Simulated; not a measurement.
Input

```yaml
crystal:
  lattice:
    - [-2.1513803122, 1.9959748689, 1.4189016363]
    - [1.9959748689, -2.1513803122, 1.4189016363]
    - [2.7257773818, 2.7257773818, -1.7035269903]
  atoms:
    - { symbol: Cr, position: [0.9874097015, 0.0125902985, 1.0], spin: 3.025 }
    - { symbol: Cr, position: [0.7625902985, 0.2374097015, 0.5], spin: -3.025 }
hamiltonian:
  xc: r2scan
  pseudopotentials:
    kind: paw
    paw:
      Cr: "pseudopotentials/Cr.paw"
basis:
  ecutwfc: 500
  fft_grid_basis: typed
kpoints:
  mp_grid: { grid: [15, 15, 10], shift: [0, 0, 0] }
magnetization:
  spin_polarized: true
scf:
  occupations: { method: fermi_dirac, width: 0.05 }
  lower_state_search: "off"
output:
  stress: true
```

Output

```
Engine: dft, x86_64-unknown-linux-gnu
Pseudopotentials: kind: paw
Pseudopotential: Cr, paw, valence charge 14, recommended cutoff 500 eV (meta_gga) 
Functional definition: r2SCAN
  parameter k0 = 0.174
  parameter k1 = 0.065
  parameter a1 = 4.9479
  exchange = r2scan_x(k0 = k0, k1 = k1, a1 = a1)
  correlation = r2scan_c
Crystal: 2 atoms, lattice volume = 30.983 Å³
Basis set: ecut = 500 eV, 789 PW (Γ), exchange–correlation on 96×96×128 points (64 copies of the dense FFT grid, shifted against one another)
Bands: 22, of which v1, the nominal top of the filled ones, is band 14 counted from 1 (13 counted from 0)
Symmetry: 2 space group operations
Space group: C2 (ITA 5), of the structure as read, at distance tolerance 3.1e-5 Å
Magnetic group: BNS 15.88 (UNI 95), of the structure as read, at distance tolerance 3.1e-5 Å
k-points: 608 of 2250 (time reversal used)
Non-local potential: Cr, projectors of the file, l = 0: 3, l = 1: 2, l = 2: 3, l = 3: 1
PAW form: soft (Blöchl's): semilocal exchange-correlation on the pseudo side does not see the compensation charge
PAW frozen core: Cr, regenerated for the run's functional (the file was generated under x = pbe(κ = 0.804, μ = 0.2195149727645171), c = pbe(β = 0.06672455060314922))
PAW one-centre angular grid: Cr, 590 points (default); XC on 160 Gauss nodes
Initial density: superposition of atomic densities (chi_scale 0.1, normalization cell)
Starting moments: Σ|m| = 6.05 μB on 2 of 2 sites
Starting magnetic order: antiferromagnet; an inversion exchanges its spin sublattices: spin-degenerate at every k-point
Initial wavefunctions: pseudopotential atomic-orbital guess
Functional: x = r2scan, c = r2scan; τ floored in thin density (d = 2e-4 eV/Å³)
SCF iter   1: F=-6759.829836 eV  HF=-6765.423294 eV  |F-HF|=5.59e0  |Δ(HF+E_count)|=         —  Δρ=8.28e-2 (↑8.28e-2 ↓8.28e-2)  dr2=7.33e0  dr2_τ=3.15e-2  dr2_m=1.21e-1  M=0.000 μB ∫|m|=4.980 μB  β_m=0.30  ethr=3.10e-3  ⟨swp⟩=3.5  Hψ=101287  notcnv=0
SCF iter   2: F=-6763.393411 eV  HF=-6763.925284 eV  |F-HF|=5.32e-1  |Δ(HF+E_count)|=    1.50e0  Δρ=3.69e-2 (↑3.69e-2 ↓3.69e-2)  dr2=1.42e0  dr2_τ=1.54e-2  dr2_m=7.26e-2  M=0.000 μB ∫|m|=5.687 μB  β_m=0.30  ethr=3.10e-3  ⟨swp⟩=2.3  Hψ=62333  notcnv=0  defer=2274
Mixer restart at iter 2: flushing history
spin-set hold released at iteration 2 (the charge has settled, or the pull on large starting moments outlasts its swing): the magnetisation degrees of freedom join the quasi-Newton model from the next iteration; the mixer history was flushed
SCF iter   3: F=-6764.048738 eV  HF=-6763.925361 eV  |F-HF|=1.23e-1  |Δ(HF+E_count)|=   7.69e-5  Δρ=3.49e-2 (↑3.49e-2 ↓3.49e-2)  dr2=1.01e-1  dr2_τ=1.03e-2  dr2_m=3.04e-1  M=-0.000 μB ∫|m|=6.128 μB  β_m=0.30  ethr=3.10e-3  ⟨swp⟩=2.3  Hψ=50946  notcnv=0  defer=2286  κ⁻¹=1.0e0(r=1)
SCF iter   4: F=-6764.094400 eV  HF=-6764.006699 eV  |F-HF|=8.77e-2  |Δ(HF+E_count)|=   8.13e-2  Δρ=3.04e-2 (↑3.04e-2 ↓3.04e-2)  dr2=3.96e-2  dr2_τ=5.86e-3  dr2_m=2.41e-1  M=0.000 μB ∫|m|=6.285 μB  β_m=0.30  ethr=3.61e-4  ⟨swp⟩=2.0  Hψ=40054  notcnv=0  defer=2282  κ⁻¹=1.4e-2(r=2)
```

The calculation hadn't finished when its time ran out.

Timing: the r2SCAN equation of state behind this (2 atoms in its input) was stopped at its time limit after 94 s of wall time on one thread of Intel Xeon Platinum 8259CL (Skylake/Cascade Lake). The command was `dft run input.yaml --threads 1 --pin off --max-ram 3584MiB --backend cpu --events-out ev --progress --plain --runs-dir out`. The host was shared, and the program was a development build.
